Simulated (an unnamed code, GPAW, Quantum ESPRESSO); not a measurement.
# Photoemission of a SiC sheet with a substitutional Pt in every 6 sites, part 8 of 10

Wanted: the XPS lines and the band structure of a SiC sheet with a substitutional Pt in every 6 sites. Spin–orbit coupling is left out of the bands throughout.

unnamed code, Quantum ESPRESSO 7.5 and GPAW 26.7.0; DFT, PBE, plane-wave PAW, default files, scalar-relativistic (the session's first sound run).

So far. Step 4 (Bands, DOS and potential): The largest force component on a free atom is 0.027 eV/Å, so the atoms are at rest for these settings too. The starting moments died away, so the state found is non-magnetic. Step 5 (With PBEsol): No moment survives the cycle: this start ends non-magnetic.

### Step 9. Quantum ESPRESSO: bands (continued)

Level of this step: DFT, PBE, plane waves, ultrasoft GBRV pseudopotentials, scalar-relativistic (Quantum ESPRESSO).

Peaks of A(k,E) at the labelled points: for each region the eleven nearest the zero at most, each over 6 % of that point's highest, less those above the energy where the solved bands run out; weight and spread sum the levels within three half widths or 0.3 eV, so near peaks share levels. Peaks of the spectral function:

```
point  weight on  E (eV)  A (1/eV)  weight near the peak  rms spread of levels (eV)
    K      total   -4.07     2.281                 1.193                      0.064
    K      total   -3.25      2.36                 1.117                      0.044
    K      total   -2.65     1.115                 0.426                          0
    K      total   -1.17      2.16                 0.985                          0
    K      total    0.01     1.058                 0.436                          0
    K      total    1.01     2.143                 1.881                      0.198
    K      total    1.45     2.761                 1.976                      0.136
    K      total    1.59     2.733                 1.976                      0.136
    K      total    3.19     0.894                 0.378                          0
    K      total    3.99     0.765                 0.421                       0.12
    K      total    4.45     1.295                 0.718                      0.116
    Γ      total   -6.45     1.241                 0.977                      0.235
    Γ      total   -6.05     0.597                 0.611                      0.176
    Γ      total   -5.09     2.843                 1.273                          0
    Γ      total   -4.07     3.116                 1.614                      0.064
    Γ      total   -3.25     3.747                 1.767                      0.044
    Γ      total   -2.65     2.716                 1.148                          0
    Γ      total    0.01     2.504                 1.129                          0
    Γ      total    1.35     3.502                 2.485                      0.183
    Γ      total    3.19     2.909                 1.244                          0
    Γ      total    3.99     4.578                 3.157                      0.121
    Γ      total    4.19      4.93                 4.099                      0.192
    M      total   -4.49     2.308                  2.42                      0.267
    M      total   -4.11      3.12                  2.72                      0.236
    M      total   -3.17     1.221                 0.585                      0.097
    M      total   -1.69     1.579                 0.686                          0
    M      total   -0.73     2.372                 1.058                          0
    M      total    0.27      2.19                 0.911                          0
    M      total    0.73     1.748                 0.615                          0
    M      total    1.25     2.911                 1.284                          0
    M      total    2.45     0.707                 0.278                          0
    M      total    3.27     0.871                 0.359                          0
    M      total    4.35     2.971                 1.373                          0
```

Edge weights, by row:

```
state (among the solved points)  E (eV)      k1      k2  k3  weight
                    valence top       0       0       0   0   0.564
                    valence top       0  0.3333  0.3333   0   0.218
                    valence top       0  0.6667  0.6667   0   0.218
              conduction bottom   0.141  0.1944       0   0    0.37
              conduction bottom   0.141  0.8611  0.6667   0   0.361
              conduction bottom   0.141  0.5278  0.3333   0    0.27
```

Levels are drawn here with a half width of 0.15 eV, so heights of A(k,E) don't compare between steps with other widths.

### Step 10. GPAW, plane waves

This step: DFT, PBE, PAW datasets of GPAW, plane waves, scalar-relativistic (GPAW 26.7.0).

GPAW, with its own PAW datasets and plane waves, is a further check on the main run's cell.

Input file run.py:

```python
import json
import numpy as np
from ase import Atoms
from ase.parallel import paropen
from gpaw import GPAW, PW, FermiDirac, Mixer, MixerDif, setup_paths

atoms = Atoms(['Pt', 'Si', 'C', 'C', 'Si', 'Si'],
              cell=[[4.6425, 2.680349, 0.0], [-4.6425, 2.680349, 0.0], [0.0, 0.0, 14.601726]],
              scaled_positions=[[0.678035, 0.676445, 0.573019], [0.306571, 0.305196, 0.499674], [0.340684, -0.000235, 0.464356], [1.00134, 0.339654, 0.464324], [0.676746, 0.99199, 0.464165], [0.992231, 0.675465, 0.463105]],
              pbc=(True, True, False),
              magmoms=[0.3, 0.3, 0.0, 0.0, 0.3, 0.3])
params = dict(mode=PW(500),
              xc='PBE',
              kpts={'size': (12, 12, 1), 'gamma': True},
              occupations=FermiDirac(0.03),
              nbands=-9,
              maxiter=200,
              txt='gs.txt',
              mixer=MixerDif(0.05, 8, 80),
              poissonsolver={'dipolelayer': 'xy'})
atoms.calc = calc = GPAW(**params)
atoms.get_potential_energy()
ef = calc.get_fermi_level()
nk, ns = len(calc.get_ibz_k_points()), calc.get_number_of_spins()
out = dict(free=atoms.get_potential_energy(force_consistent=True), ef=ef, nel=calc.get_number_of_electrons(), cell=atoms.cell[:], frac=atoms.get_scaled_positions(wrap=False),
           eig=[[calc.get_eigenvalues(k, s) for k in range(nk)] for s in range(ns)], forces=atoms.get_forces(apply_constraint=False), moments=atoms.get_magnetic_moments())
out['v'] = calc.get_electrostatic_potential().mean(axis=(0, 1))
out['site_potential'] = calc.get_atomic_electrostatic_potentials()
dos = calc.dos(shift_fermi_level=False)
e = ef + np.arange(-30, 12, 0.05)
out['e'], out['dos'] = e - ef, dos.raw_dos(e, width=0.15)
kpts = [[0.0, 0.0, 0.0], [-0.05, 0.0, 0.0], [-0.1, 0.0, 0.0], [-0.15, 0.0, 0.0], ..., [0.0, -0.05, 0.0]]  # list cut here
bands = calc.fixed_density(kpts=kpts, symmetry='off', txt='bands.txt', convergence={'bands': -2})
out['band_e'] = [[bands.get_eigenvalues(k, s) for k in range(len(kpts))] for s in range(ns)]
bands.write('bands.gpw', mode='all')
with paropen('out.json', 'w') as f:
    json.dump(out, f, default=lambda a: a.tolist())
```

Run with:

```sh
OMP_NUM_THREADS=1 mpirun -n 8 gpaw python run.py > run.log
```

Numbers of over 12 decimals in the logs are rounded to 6 here.

Output:

```text
__  _  _
 | _ |_)|_||  |
 |__||  | ||/\| - 26.7.0

units:  Angstrom and eV
cores:  8
OpenMP: True

Versions:

Paths:

Git-hashes:

OMP_NUM_THREADS: 1

Environment variables:
  GPAW_CPUPY:          False
  GPAW_DEBUG:          False
  GPAW_MPI_BACKEND:    cgpaw
  GPAW_MPI_OPTIONS:    None
  GPAW_NO_C_EXTENSION: False
  GPAW_NO_GPU_MPI:     False
  GPAW_TRACE:          False
  GPAW_USE_GPUS:       False

Input parameters:
  mode=PW(ecut=500.0),
  kpts=MonkhorstPack(size=(12, 12, 1), gamma=True),
  maxiter=200,
  mixer=Pulay(name='pulay', nmaxold=8, beta=0.05, weight=80, sigma=0.015, g_ss=None),
  nbands=-9,
  occupations=Occupations(name='fermi-dirac', width=0.03, fixmagmom=False),
  poissonsolver=PoissonSolver(dipolelayer='xy'),
  xc=XC(name='PBE')

Diagonalizing LCAO Hamiltonian
Converting LCAO to pw mode

             Pt

          Si     Si C
           Si
               C

Atoms  # Å, Bohr magnetons
|   | symbol |         x |        y |        z |    initial magnetic moments |
|---|--------|-----------|----------|----------|-----------------------------|
| 0 |     Pt |  0.007382 | 3.630479 | 8.367066 | ( 0.0000,  0.0000,  0.3000) |
| 1 |     Si |  0.006383 | 1.639749 | 7.296103 | ( 0.0000,  0.0000,  0.3000) |
| 2 |      C |  1.582716 | 0.912522 | 6.780399 | ( 0.0000,  0.0000,  0.0000) |
| 3 |      C |  3.071877 | 3.594332 | 6.779932 | ( 0.0000,  0.0000,  0.0000) |
| 4 |     Si | -1.463520 | 4.472795 | 6.777610 | ( 0.0000,  0.0000,  0.3000) |
| 5 |     Si |  1.470586 | 4.470007 | 6.762132 | ( 0.0000,  0.0000,  0.3000) |

Unit cell  # Å
| periodic |         x |        y |         z |   lengths |     angles |
|----------|-----------|----------|-----------|-----------|------------|
|      yes |  4.642500 | 2.680349 |  0.000000 |  5.360697 |  90.000000 |
|      yes | -4.642500 | 2.680349 |  0.000000 |  5.360697 |  90.000000 |
|       no |  0.000000 | 0.000000 | 14.601726 | 14.601726 | 119.999993 |

Number of symmetries: 1
Symmetry operations  # r_c * U_cc + t_c -> r_c
|   | kind |            matrix            |
|---|------|------------------------------|
| 0 |  E   |  1, 0, 0,  0, 1, 0,  0, 0, 1 |

BZ-sampling:
  Number of BZ points: 144
  Number of IBZ points: 74

  Monkhorst-Pack size: [12, 12, 1]
  Monkhorst-Pack shift: [0.041667, 0.041667, 0.0]

K-points  # in reciprocal-cell coordinates
|     |                                coordinates |     weight |
|-----|--------------------------------------------|------------|
|   0 | ( -0.00000000,  -0.00000000,   0.00000000) | 0.00694444 |
|   1 | ( -0.00000000,   0.08333333,   0.00000000) | 0.01388889 |
|   2 | ( -0.00000000,   0.16666667,   0.00000000) | 0.01388889 |
|   3 | ( -0.00000000,   0.25000000,   0.00000000) | 0.01388889 |
|   4 | ( -0.00000000,   0.33333333,   0.00000000) | 0.01388889 |
|   5 | ( -0.00000000,   0.41666667,   0.00000000) | 0.01388889 |
|   6 | ( -0.00000000,   0.50000000,   0.00000000) | 0.00694444 |
|   7 | (  0.08333333,  -0.41666667,   0.00000000) | 0.01388889 |
|   8 | (  0.08333333,  -0.33333333,   0.00000000) | 0.01388889 |
|   9 | (  0.08333333,  -0.25000000,   0.00000000) | 0.01388889 |
| ... |                                            |            |
|  73 | (  0.50000000,   0.50000000,   0.00000000) | 0.00694444 |

Plane wave coefficients: 9247
Cutoff: 500.0 eV

Spin-components: 2 (collinear spins)
Bands:           27
Projectors:      31
Spin-degeneracy: 1
Datatype:        complex128

  Storage: CPU
  Wave functions: 588_019_392 bytes (73_502_424 per core)
  Projectors: 337_566_688 bytes (42_195_836 per core)

Parallelization:
  kpt:    8
  domain: 1
  band:   1

Density:
  Valence electrons: 36.0
  Components: 2
  Grid points: [28 28 80]
  Charge: 0.0  # |e|

Potential:
  Grid points: [28 28 80]

species:
  Pt:
    name:    Platinum
    Z:       78.0
    valence: 16
    core:    62
    charge:  0.0  # [|e|]
    file:    Pt.PBE.gz
    compensation charges:
      type: gauss
      rc: 0.41  # [Å]
      lmax: 2
    cutoffs:
      filter: 2.26  # [Å]
      core: 2.26  # [Å]
    projectors
    | kind |    occ | energy [eV] | rcut [Å] |
    |------|--------|-------------|----------|
    |   6s |  1.000 |      -5.628 |    1.307 |
    |   5p |  6.000 |     -56.051 |    1.371 |
    |   6p |  0.000 |      -0.845 |    1.371 |
    |   5d |  9.000 |      -6.153 |    1.307 |
    |    s |        |      21.583 |    1.307 |
    |    d |        |      21.058 |    1.307 |

    Using partial waves for Pt as LCAO basis

  Si:
    name:    Silicon
    Z:       14.0
    valence: 4
    core:    10
    charge:  0.0  # [|e|]
    file:    Si.PBE.gz
    compensation charges:
      type: gauss
      rc: 0.33  # [Å]
      lmax: 2
    cutoffs:
      filter: 1.86  # [Å]
      core: 2.06  # [Å]
    projectors
    | kind |    occ | energy [eV] | rcut [Å] |
    |------|--------|-------------|----------|
    |   3s |  2.000 |     -10.812 |    1.058 |
    |   3p |  2.000 |      -4.081 |    1.058 |
    |    s |        |      16.399 |    1.058 |
    |    p |        |      23.130 |    1.058 |
    |    d |        |       0.000 |    1.058 |

    Using partial waves for Si as LCAO basis

  C:
    name:    Carbon
    Z:       6.0
    valence: 4
    core:    2
    charge:  0.0  # [|e|]
    file:    C.PBE.gz
    compensation charges:
      type: gauss
      rc: 0.20  # [Å]
      lmax: 2
    cutoffs:
      filter: 1.14  # [Å]
      core: 1.14  # [Å]
    projectors
    | kind |    occ | energy [eV] | rcut [Å] |
    |------|--------|-------------|----------|
    |   2s |  2.000 |     -13.751 |    0.635 |
    |   2p |  2.000 |      -5.284 |    0.635 |
    |    s |        |      13.461 |    0.635 |
    |    p |        |      21.927 |    0.635 |
    |    d |        |       0.000 |    0.635 |

    Using partial waves for C as LCAO basis

Reference energy: -526089.651749  # eV

eigensolver:
  PPCG
  Converge bands: occupied
  niter=2

density mixing:
  Pulay-Mixer
  Linear mixing parameters: 0.05
  Old densities: 8
  Fourier metric: weight=80, sigma=0.015

occupation numbers:
  Fermi-Dirac:
    width: 0.0300  # eV

<gpaw.new.pw.poisson.DipoleLayerPWPoissonSolver object at 0x4fedbe309af0>
xc functional:
  name: PBE with 2 nearest neighbor stencil

convergence criteria:
- Maximum [total energy] change in last 3 cyles: 0.0005 eV / valence electron
- Maximum integral of absolute [dens]ity change: 0.0001 electrons / valence electron
- Maximum integral of absolute [eigenst]ate change: 4e-08 eV^2 / valence electron
maximum number of iterations: 200

SCF iterations
|iter     |      energy | eigst |  dens |  magmom |
|---------|-------------|-------|-------|---------|
|iter:   1|  -45.153675 | +0.39 |       |  +1.1894|
|iter:   2|  -41.460592 | -0.90 | -0.62 |  +1.1443|
|iter:   3|  -38.482147 | -0.90 | -0.70 |  +1.0269|
|iter:   4|  -37.409126 | -1.21 | -0.84 |  +0.7922|
|iter:   5|  -37.230327 | -1.92 | -1.08 |  +0.6942|
|iter:   6|  -37.221032 | -3.14 | -1.18 |  +0.6420|
|iter:   7|  -37.219322c| -1.85 | -1.21 |  +0.1906|
|iter:   8|  -37.199964 | -2.72 | -1.69 |  +0.1331|
|iter:   9|  -37.199144 | -2.94 | -1.92 |  +0.0782|
|iter:  10|  -37.198621c| -3.85 | -2.13 |  +0.0479|
|iter:  11|  -37.198973c| -4.08 | -2.39 |  +0.0208|
|iter:  12|  -37.199171c| -4.55 | -2.65 |  +0.0087|
|iter:  13|  -37.199165c| -5.28 | -2.90 |  +0.0075|
|iter:  14|  -37.199207c| -5.42 | -3.00 |  +0.0044|
|iter:  15|  -37.199215c| -5.75 | -3.18 |  +0.0013|
|iter:  16|  -37.199217c| -6.34 | -3.43 |  +0.0011|
|iter:  17|  -37.199228c| -6.19 | -3.46 |  +0.0002|
|iter:  18|  -37.199229c| -6.86 | -3.71 |  +0.0001|
|iter:  19|  -37.199232c| -6.85 | -3.74 |  +0.0001|
|iter:  20|  -37.199232c| -7.47c| -3.90 |  +0.0001|
|iter:  21|  -37.199234c| -7.22 | -3.93 |  -0.0001|
|iter:  22|  -37.199235c| -7.81c| -4.14c|  -0.0001|

Converged in 22 steps
Energy contributions relative to reference atoms: (reference = -526089.651749)

Energy contributions:
  Kinetic:          22.813169
  Coulomb:         -21.893409
  Zero:             -0.579491
  External:          0.000000
  Xc:              -37.538411
  Entropy:          -0.002185
  Spinorbit:         0.000000
  ----------------------------
  Free energy:     -37.200327
  Extrapolated:    -37.199235

dipole moment: (-18.270087, 11.672764, 0.042911)  # |e|*Ang

Total magnetic moment: (0.000000, 0.000000, -0.000100)

Local magnetic moments
|        x |        y |         z |
|----------|----------|-----------|
| 0.000000 | 0.000000 | -0.000235 |  # Pt   0
| 0.000000 | 0.000000 |  0.000247 |  # Si   1
| 0.000000 | 0.000000 | -0.000283 |  # C    2
| 0.000000 | 0.000000 | -0.000288 |  # C    3
| 0.000000 | 0.000000 |  0.000211 |  # Si   4
| 0.000000 | 0.000000 |  0.000265 |  # Si   5

Fermi level: -1.346
Eigenvalues  # (at kpt = [-0.000, -0.000, 0.000])
| band index |      eig [eV] | occ [0-1] |      eig [eV] | occ [0-1] |
|------------|---------------|-----------|---------------|-----------|
|          0 |       -54.831 |     1.000 |       -54.831 |     1.000 |
|        ... |               |           |               |           |
|         10 |        -6.502 |     1.000 |        -6.502 |     1.000 |
|         11 |        -5.533 |     1.000 |        -5.533 |     1.000 |
|         12 |        -5.400 |     1.000 |        -5.400 |     1.000 |
|         13 |        -4.722 |     1.000 |        -4.722 |     1.000 |
|         14 |        -4.631 |     1.000 |        -4.631 |     1.000 |
|         15 |        -4.066 |     1.000 |        -4.067 |     1.000 |
|         16 |        -2.571 |     1.000 |        -2.573 |     1.000 |
|         17 |        -1.378 |     0.748 |        -1.379 |     0.753 |
|         18 |        -0.402 |     0.000 |        -0.402 |     0.000 |
|         19 |        -0.104 |     0.000 |        -0.103 |     0.000 |
|         20 |         0.037 |     0.000 |         0.037 |     0.000 |
|         21 |         0.228 |     0.000 |         0.228 |     0.000 |
|         22 |         1.819 |     0.000 |         1.819 |     0.000 |
|         23 |         2.580 |     0.000 |         2.580 |     0.000 |
|         24 |         2.942 |     0.000 |         2.942 |     0.000 |
|         25 |         3.146 |     0.000 |         3.146 |     0.000 |
|         26 |         3.946 |     0.000 |         3.946 |     0.000 |

Gap: 0.086 eV
Transition (v -> c):
  (s=0, k=0, n=17, [-0.00, -0.00, 0.00]) -> (s=0, k=73, n=18, [0.50, 0.50, 0.00])
Direct/indirect transitions are different
Direct gap: 0.619 eV
Transition at: (s=0, k=32, n=17, [0.25, -0.33, 0.00])
vacuum-level: 2.888  # V
Workfunctions: 4.078, 4.389 eV (top, bottom)

Forces  # eV/Ang
|        x |        y |        z |
|----------|----------|----------|
|  0.00957 |  0.03327 |  0.16036 |  # Pt   0
| -0.00248 |  0.02586 |  0.04381 |  # Si   1
|  0.03446 |  0.00971 | -0.02518 |  # C    2
| -0.04834 |  0.00766 | -0.02612 |  # C    3
|  0.01823 | -0.03692 | -0.08144 |  # Si   4
| -0.01172 | -0.03908 | -0.07323 |  # Si   5

  Init:     2.226  # ╸
  Forces:   0.698  #

Max RSS: 498.637  # MiB
```

This step gave:

| Item | Value |
| --- | --- |
| free energy | -37.20 eV |
| Fermi energy | -1.346 eV |
| absolute magnetization | 0 μB |
| gap on the k-mesh | 0.08562 eV |
| ionisation potential, upper face | 4.11 eV |
| upper vacuum level less the lowest empty level (Kohn–Sham affinity) | 4.024 eV |
| ionisation potential, lower face | 4.422 eV |

A(k,E), total, spin up over k along the path and E. Zero: valence-band maximum.

Ten even steps from '0' (0.01 eV⁻¹) to '9' (1.62 eV⁻¹), each cell a mean:
```
111111136998679864444445310011
111221112345554433111111010001
111012221124432101343111100011
000012331000000002344311100000
443320013434333453211431123565
543322234445665422233345666445
122223333332223322211244432221
122111111223333221000011122211
221111111100000012212233332122
123322221100000010001122223221
001111101111112211123310000000
222343234456665444442111122222
333345777776667777765433343333
444446898766666798656777644444
112347765554344446865445543111
113542112222222332111000024421
554123321012121100110000000255
432320001111211111133000001234
011000000000000000002400000110
553210000000000000000142223345
222321111000000000000015665432
000001000000000000000233210000
```
Columns: k along the path (Å⁻¹) from 0 to 3.20; rows upwards: E (eV) from -9.67 to 4.6.

Peaks of A(k,E) at the labelled points: for each region the eleven nearest the zero at most, each over 6 % of that point's highest, less those above the energy where the solved bands run out; weight and spread sum the levels within three half widths or 0.3 eV, so near peaks share levels. Peaks of the spectral function:

```
point  weight on  E (eV)  A (1/eV)  weight near the peak  rms spread of levels (eV)
    K      total   -4.09     2.187                 1.153                      0.066
    K      total   -3.31     2.175                 1.031                      0.045
    K      total   -2.69     0.969                 0.362                          0
    K      total   -1.19     2.164                 0.989                      0.001
    K      total   -0.01     1.003                  0.41                          0
    K      total    0.99     2.205                 1.895                      0.192
    K      total    1.41     2.761                 2.787                       0.25
    K      total    1.57     2.751                 1.987                      0.137
    K      total    3.19      0.94                 0.404                          0
    K      total    3.97     0.723                 0.615                      0.179
    K      total    4.31     0.871                 0.615                      0.179
    Γ      total   -6.73     1.003                 0.807                      0.144
    Γ      total   -6.47     1.258                 0.933                       0.22
    Γ      total   -5.13      3.03                  1.36                          0
    Γ      total   -4.09     3.261                 1.695                      0.066
    Γ      total   -3.29     4.087                 1.938                      0.045
    Γ      total   -2.69     3.023                 1.276                          0
    Γ      total   -0.01     2.608                  1.18                          0
    Γ      total    1.33     3.477                 2.427                      0.174
    Γ      total    3.19     2.734                 1.191                          0
    Γ      total    3.97     3.658                 2.771                      0.181
    Γ      total    4.31     3.277                 2.771                      0.181
    M      total   -4.53     2.328                 2.463                      0.265
    M      total   -4.15     3.231                 2.743                      0.233
    M      total   -3.21     1.012                 0.458                      0.094
    M      total   -1.73      1.61                 0.702                          0
    M      total   -0.77     2.446                 1.093                          0
    M      total    0.25     2.203                 1.527                      0.224
    M      total    0.69     1.761                 0.614                          0
    M      total    1.21      2.99                 1.319                          0
    M      total    2.43     0.702                 0.275                          0
    M      total    3.23     0.827                 0.336                          0
    M      total    4.31     3.095                  1.43                          0
```

(Part 8 of 10 ends here.)

[Logs are printed without paths, hosts, clocks, repeated set-up lines and the standing remarks that a program may print on its own settings, such as how far it seeks lower states.]

[Hosts, paths, dates, database ids (printed as entryN), source tags and the programs' standing remarks are cut or masked in the printed files.]

[Maps of the electrostatic potential energy from the unnamed code leave out the sawtooth potential of an applied field or a dipole correction, so their vacuum need not be flat; work functions include it.]
